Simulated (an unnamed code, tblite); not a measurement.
## A script for BiB2P (GFN2-xTB)

These are simulated results from tblite 0.8.0, not measurements. The cell was built from a prototype and was relaxed with r2SCAN in plane waves (unnamed code). It may be hypothetical. All runs are without spin polarisation.

It is trigonal, R3m (No. 160); a = 3.545 Å, c = 17.534 Å in the conventional setting, 15.90 Å³ an atom. P is surrounded by 4 B at 1.92–2.13 Å; Bi is surrounded by 4 B at 2.25–2.39 Å and 6 Bi at 3.54 Å; B is surrounded by 3 P at 2.13 Å and 1 Bi at 2.39 Å; B is surrounded by 1 P at 1.92 Å and 3 Bi at 2.25 Å.

tblite solves periodic systems at the zone centre alone, so the script builds a cluster of 3×3×1 conventional cells (108 atoms), which folds in a coarse mesh of k points.

run.py reads:

```python
import json
from ase import Atoms
from ase.build import make_supercell
from ase.units import Bohr, GPa, Hartree
from tblite.interface import Calculator

atoms = Atoms(['P', 'Bi', 'B', 'B'],
              cell=[[1.772319, 1.023249, 5.844565], [-1.772319, 1.023249, 5.844565], [0.0, -2.046498, 5.844565]],
              scaled_positions=[[0.002838, 0.002838, 0.002838], [0.499233, 0.499233, 0.499233], [0.635818, 0.635818, 0.635818], [0.112111, 0.112111, 0.112111]],
              pbc=True)
cluster = make_supercell(atoms, [[0, 3, -3], [3, -3, 0], [-1, -1, -1]])
calc = Calculator('GFN2-xTB', cluster.numbers, cluster.positions / Bohr, lattice=cluster.cell[:] / Bohr, periodic=cluster.pbc)
calc.set('temperature', 0.02 / Hartree)
calc.set('max-iter', 150)
res = calc.singlepoint()
levels = res.get('orbital-energies') * Hartree
nv = round(res.get('orbital-occupations').sum() / 2)
cells = len(cluster) // len(atoms)
out = {'energy_per_cell': res.get('energy') * Hartree / cells, 'homo': levels[nv - 1], 'lumo': levels[nv],
       'stress': (-res.get('virial') * Hartree / cluster.get_volume() / GPa).tolist(), 'charges': res.get('charges')[:len(atoms)].tolist(), 'electrons': 2 * nv / cells}
json.dump(out, open('results.json', 'w'))
for key, value in out.items():
    print(key, value)
```

Command: `python run.py`.

What it printed:

```
------------------------------------------------------------
  cycle        total energy    energy error   density error
------------------------------------------------------------
      1     -196.4473560770  -1.9736166E+02   4.0579438E-01
      2     -196.0367013846   4.1065469E-01   2.4494584E-01
      3     -190.8445935026   5.1921079E+00   2.8886614E-01
      4     -198.1965268682  -7.3519334E+00   6.0956075E-02
      5     -198.3122055476  -1.1567868E-01   2.1148763E-02
      6     -198.3045178758   7.6876718E-03   1.9862956E-02
      7     -198.1076180571   1.9689982E-01   3.2641903E-02
      8     -198.3328476255  -2.2522957E-01   6.9807354E-03
      9     -198.3215163884   1.1331237E-02   9.1576105E-03
     10     -198.3382160125  -1.6699624E-02   1.2086178E-03
     11     -198.3382048082   1.1204322E-05   9.1399576E-04
     12     -198.3383606265  -1.5581835E-04   2.6499833E-04
     13     -198.3382759700   8.4656500E-05   6.4424379E-04
     14     -198.3383616638  -8.5693751E-05   1.4130869E-04
     15     -198.3383650682  -3.4043949E-06   6.0566828E-05
     16     -198.3383658063  -7.3814724E-07   9.0942277E-06
------------------------------------------------------------

energy_per_cell -199.8911790888163
homo -7.439936483967326
lumo -6.194595676271016
stress [[0.0489519410937996, -0.00013105288924577794, 1.7107672508720178e-07], [-0.00013105288924596966, 0.04876950717597174, -3.302841934500272e-06], [1.7107672481170757e-07, -3.302841934621038e-06, -4.060196218280003]]
charges [-0.39494504434343525, 0.10751586894024179, 0.21174908910091128, 0.07567201162959081]
electrons 16.0
```

The cycle table is in hartree for the whole cluster, and the lines after it are in eV (the energy for one cell). The printed stress is in GPa and positive in compression, and the pressure is its mean diagonal.

GFN2-xTB gives a gap of 1.25 eV. On the same cell, plane-wave PBE (unnamed code, 8×8×8 k points and the special points) gives a level spacing of 0.01 eV, too small to call a gap and r2SCAN a gap of 0.09 eV; on shared hosts these took about 9.3 and 22 core-seconds on the 4-atom cell. Spin-orbit coupling, left out in all these runs, can cut or reorder the gap by tenths of an eV, up to about 1 eV with Pb or Bi. It shows a gap where PBE has none, though the cluster may miss the k points where PBE's bands overlap. xTB was fitted to molecules, so gaps, charges and pressures of solids can be far off, and the gap also depends on the size of the cluster.

The same script was run on cells scaled at fixed shape and fractional coordinates:

| volume (Å³/atom) | energy (meV/atom) | pressure (GPa, positive in compression) | gap (eV) |
| --- | --- | --- | --- |
| 13.99 | 87.5 | 18.22 | 1.30 |
| 14.94 | 15.0 | 6.72 | 1.27 |
| 15.90 | 0.0 | -1.32 | 1.25 |
| 16.85 | 25.7 | -7.01 | 1.22 |
| 17.81 | 79.2 | -11.07 | 1.16 |

A Birch-Murnaghan fit puts the minimum at 15.72 Å³/atom, 1.1 % below the given cell, with a bulk modulus of 118 GPa at fixed shape.

xTB was fitted mostly to molecules, and a small cluster samples few k points, so gaps, pressures and kinks along a curve can be far from a solid's.

Spin-orbit coupling is left out; in compounds of Pb, Bi, Tl or Hg it can lower a gap by up to about 1 eV, split its edges or invert the bands.
